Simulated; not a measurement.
# What a trial cell of BiAu3 relaxes into

Theory: DFT PBE, scalar-relativistic, plane waves, PAW. Cutoff 420 eV, Γ-centred k mesh, Gaussian smearing, no spin polarisation in the final step.

BiAu3 was placed on the BiF3 (D0_3) structure type (Fm-3m, No. 225), with Au in place of F, at a guessed volume.

```
CELL_PARAMETERS angstrom
0.00000 3.66253 3.66253
3.66253 0.00000 3.66253
3.66253 3.66253 0.00000
ATOMIC_POSITIONS crystal
Bi 0.00000 0.00000 0.00000
Au 0.50000 0.50000 0.50000
Au 0.25000 0.25000 0.25000
Au 0.75000 0.75000 0.75000
```

Cell and atoms relax at zero pressure; the relaxation can't lower the symmetry of the start. After a coarse first stage the cell is made exact in the group found at 0.06 Å.

Formation energies are uncorrected and refer to the elements' standard structures at the same level.

Task: Which crystal results?

Result: It keeps Fm-3m (No. 225). The result has the BiF3 (D0_3) structure. Conventional cell: a = 6.965 Å. Bi has 8 Au at 3.02 Å and 6 Au at 3.48 Å; Au on Wyckoff site b (1 atom of the primitive cell) has 8 Au at 3.02 Å and 6 Bi at 3.48 Å; around Au on Wyckoff site c (2 atoms of the primitive cell) lie 4 Au at 3.02 Å, 4 Bi at 3.02 Å and 6 Au at 3.48 Å.

```cif
data_structure
_symmetry_space_group_name_H-M 'Fm-3m'
_symmetry_Int_Tables_number 225
_cell_length_a 6.9650
_cell_length_b 6.9650
_cell_length_c 6.9650
_cell_angle_alpha 90.000
_cell_angle_beta 90.000
_cell_angle_gamma 90.000
_cell_volume 337.88
loop_
_atom_site_label
_atom_site_type_symbol
_atom_site_symmetry_multiplicity
_atom_site_Wyckoff_symbol
_atom_site_fract_x
_atom_site_fract_y
_atom_site_fract_z
_atom_site_occupancy
Bi1 Bi 4 a 0.00000 0.00000 0.00000 1
Au1 Au 4 b 0.50000 0.00000 0.00000 1
Au2 Au 8 c 0.25000 0.75000 0.75000 1
```

Task: What are its volume, energy, density and gap?

Result: The volume per atom is 21.12 Å³ and the density is 15.72 g/cm³. The energy over the elements is 0.10 eV/atom. The gap on the 12×12×12 mesh is 0 eV (a metal).

The final run used a 12×12×12 mesh on its 4-atom cell and 0.10 eV smearing. For metals, differences of a few meV/atom aren't resolved. Spin–orbit coupling is left out. Symmetry constrained the relaxation, so the result can be a saddle point. The steps took roughly 60 core-seconds in all.

Cost: 3 runs of about 1.1 core-minutes in all, on Intel Xeon Platinum 8488C (Sapphire Rapids) (shared hosts).